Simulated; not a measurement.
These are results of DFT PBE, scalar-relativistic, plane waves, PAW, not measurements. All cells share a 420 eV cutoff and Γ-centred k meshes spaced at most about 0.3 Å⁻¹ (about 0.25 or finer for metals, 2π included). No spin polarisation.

These are static total energies at zero pressure.

Compare these two cells of Sn5As3, each relaxed at this level.

A.

```
CELL_PARAMETERS angstrom
3.62589 0.00000 0.00000
0.00000 3.62589 0.00000
0.00000 0.00000 15.10731
ATOMIC_POSITIONS crystal
Sn 0.00000 0.00000 0.22825
Sn 0.50000 0.50000 0.61015
Sn 0.50000 0.50000 0.38985
Sn 0.00000 0.00000 0.77175
Sn 0.00000 0.00000 0.00000
As 0.50000 0.50000 0.12927
As 0.50000 0.50000 0.87073
As 0.00000 0.00000 0.50000
```

B.

```
CELL_PARAMETERS angstrom
7.89197 0.00000 0.00000
-3.94599 6.83465 0.00000
0.00000 0.00000 3.83493
ATOMIC_POSITIONS crystal
Sn 0.66667 0.33333 0.50000
Sn 0.33333 0.66667 0.50000
Sn 0.00000 0.22740 0.50000
Sn 0.22740 0.00000 0.50000
Sn 0.77260 0.77260 0.50000
As 0.00000 0.66313 0.00000
As 0.33687 0.33687 0.00000
As 0.66313 0.00000 0.00000
```

Question: Which would you expect to be lower, and how large is the difference?

Answer: A is lower, by 56 meV/atom. A has space group P4/mmm (No. 123), 24.8 Å³/atom and no gap on its mesh; B has space group P-62m (No. 189), 25.9 Å³/atom and no gap. Counting As atoms around Sn (those within 1.25 times the shortest such distance or 1.15 times the sum of covalent radii; the shortest distance is added where it is long for a bond; a slash parts the counts of unlike sites), A has Sn 4/4 from 3.1 Å/8 from 3.2 Å and B has Sn 4/6 from 3.2 Å. Even the lower one lies +0.09 eV/atom against the reference forms of the elements (uncorrected), so neither is stable at this level. Both come from invented guesses. The lowest form computed isn't among them: it has space group Pm-3m (No. 221), 25.7 Å³/atom and lies 86 meV/atom below the best shown.

No dispersion correction is applied, so the spacing and binding between layers, chains or molecules are poorly described (P4/mmm), and this can change margins and order among such cells. In P4/mmm, P-62m an odd number of electrons in the primitive cell allows no gap without spin; a larger cell or a magnetic state could open one. Cells relaxed within their symmetry can be saddle points. Some structure types and database cells were kept out of the candidates from the start, so a known form may be missing.
